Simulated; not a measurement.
**RaS (CsCl type): other levels of theory at one geometry**

An exercise on one series of results from a longer session: the logs are not shown, and one member is left open.

Computed with an electronic-structure code (DFT at several levels, plane waves, PAW, unless a step's input says otherwise).

1 further run of the same task is left out (it didn't finish).

### Starting point

It takes space group Pm-3m (No. 221, cubic). Conventional cell: a = 3.946 Å, b = 3.946 Å, c = 3.946 Å, α = 90.00°, β = 90.00°, γ = 90.00°. Ra (site symmetry m-3m) has 8 S at 3.42 Å as nearest neighbours. S (site symmetry m-3m) has 8 Ra at 3.42 Å as nearest neighbours.

Coordinates:

```cif
data_structure
_symmetry_space_group_name_H-M 'Pm-3m'
_symmetry_Int_Tables_number 221
_cell_length_a 3.9458
_cell_length_b 3.9458
_cell_length_c 3.9458
_cell_angle_alpha 90.000
_cell_angle_beta 90.000
_cell_angle_gamma 90.000
_cell_volume 61.43
loop_
_atom_site_label
_atom_site_type_symbol
_atom_site_symmetry_multiplicity
_atom_site_Wyckoff_symbol
_atom_site_fract_x
_atom_site_fract_y
_atom_site_fract_z
_atom_site_occupancy
Ra1 Ra 1 a 0.00000 0.00000 0.00000 1
S1 S 1 b 0.50000 0.50000 0.50000 1
```

This cell comes from an earlier session at PBE: 30.716 Å³/atom at 0.01 GPa, on a 10×10×10 mesh, mesh gap 1.93 eV.

Levels to run: PBE+SOC; r²SCAN; PBEsol; LDA. Hardware: 2 threads of an x86-64 CPU, shared host.

Set-up of the first run:

The input, input.yaml:

```yaml
crystal:
  lattice:
    - [3.9457679868, 0.0, 0.0]
    - [0.0, 3.9457679868, 0.0]
    - [0.0, 0.0, 3.9457679868]
  atoms:
    - { symbol: Ra, position: [0.0, 0.0, 0.0] }
    - { symbol: S, position: [0.5, 0.5, 0.5] }
basis:
  ecutwfc: 600
  ecutrho_ratio: 5
kpoints:
  mp_grid: { grid: [10, 10, 10] }
hamiltonian:
  xc: pbe
scf:
  occupations: { method: gaussian, width: 0.05 }
output:
  forces: true
  stress: true
  eigenvalues: true
  populations: true
  dos: { projected: true, de: 0.02 }
magnetization:
  noncollinear: true
  spin_orbit: true
```

Among the steps run: PBE+SOC; r²SCAN; PBEsol; LDA.

One of the session's tables, all rows but one given; the rest of the session is left out.

```
  level  gap on the mesh (eV)  pressure (GPa)
    PBE                  1.93             0.0
    LDA                  1.74            -3.8
 PBEsol                  1.81            -2.4
PBE+SOC                     ?               ?
 r²SCAN                  2.33            -0.2
```

Q: Estimate the row for PBE+SOC from the others.

As computed: gap on the mesh (eV): 1.80; pressure (GPa): -0.1. In the column «gap on the mesh (eV)» it lies between LDA (1.74) and PBEsol (1.81).

The pressure runs from -3.8 GPa (LDA) to 0.0 GPa (PBE); a negative pressure means that level wants a smaller cell, a positive one a larger cell. The gap is widest with r²SCAN (2.33 eV) and narrowest with LDA (1.74 eV). Total energies of different levels have different zeros and can't be compared.

Wall times with 2 atoms in the input: PBEsol single point, 1.8 s; LDA single point, 1.8 s; r2SCAN single point, 3.7 s; PBE single point, 11 s; PBE single point with spin-orbit coupling, 12 s. They ran on 2 threads of Arm Neoverse V1. Launch command: `dft run input.yaml --threads 2 --pin off --max-ram 3072MiB --backend cpu --events-out ev --progress --plain --runs-dir out`. The times give a sense of scale, and aren't a controlled comparison. The machines were shared, so the times are rough. The program was a development build.
